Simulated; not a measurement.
Trial structure of Zr2AlN3, not yet relaxed:

```
Zr Al N
1.0
     2.52648    1.45867    4.06399
    -2.52648    1.45867    4.06399
     0.00000   -2.91733    4.06399
Zr Al N
2 1 3
Cartesian
  0.0000 0.0000 7.6678
  0.0000 0.0000 4.5241
  0.0000 0.0000 0.0000
  -1.2632 0.7293 2.0320
  1.2632 0.7293 2.0320
  0.0000 -1.4587 2.0320
```

Theory: DFT PBE, scalar-relativistic, plane waves, PAW. Cutoff 420 eV; k points 6×6×6 on the computed 6-atom cell (Γ-centred); Gaussian smearing, width 0.10 eV; no spin polarisation.

The zero of energy is the elements' standard structures at the same level (N₂ as a molecule); no fitted shifts are applied.

Problem. Estimate its pressure, forces and energy as it stands.

Solution. The pressure is -19.9 GPa (the mean over three directions, positive in compression), the largest force is 0.64 eV/Å, and the energy is +1.17 eV/atom against the elements. The shortest distance is 2.50 Å.

Problem. Is it a good guess?

Solution. A poor one: relaxing gains about 1.7 eV/atom (the start's value is from the coarse mesh, so the gain is rough) in 20 ionic steps and ends at −0.54 eV/atom on the finer mesh. The symmetry stays R-3m (No. 166). The volume per atom shrinks by 13.6 %, from 15.0 to 12.9 Å³. The shortest distance goes from 2.50 Å (Al–N) to 2.08 Å (Zr–N). The ratio c/a of the conventional cell changes by a factor of 0.60. Conventional cell: a = 5.692 Å, c = 8.305 Å. Zr is surrounded by 3 N at 2.08 Å, 1 Al at 2.67 Å and 1 Zr at 2.97 Å; around Al lie 6 N at 2.15 Å and 2 Zr at 2.67 Å; around N lie 2 Zr at 2.08 Å and 2 Al at 2.15 Å.

The last run used a 12×12×12 mesh for its 6-atom cell and Gaussian smearing of 0.10 eV. The relaxation can't lower the symmetry of the start, and the grade says only how near the guess is to its own end. Symmetry constrained the relaxation, so the result can be a saddle point. Another cell of Zr2AlN3 relaxed alike, in Cmmm, lies 0.63 eV/atom lower, so this cell isn't the stable form at this level.

Wall-clock times with 6 atoms in the input, where recorded: PBE single point (2 runs), 15 to 42 s each; PBE cell relaxation (3 runs), 4.1 to 7.1 min each. They ran on one thread of Intel Xeon at 2.5 GHz (Skylake/Cascade Lake). Launch command: `dft run input.yaml --threads 1 --pin off --max-ram 2560MiB --backend cpu --events-out ev --progress --plain --runs-dir out`. Each time covers all that its run computed. The hosts were shared with other jobs. The program was a development build.
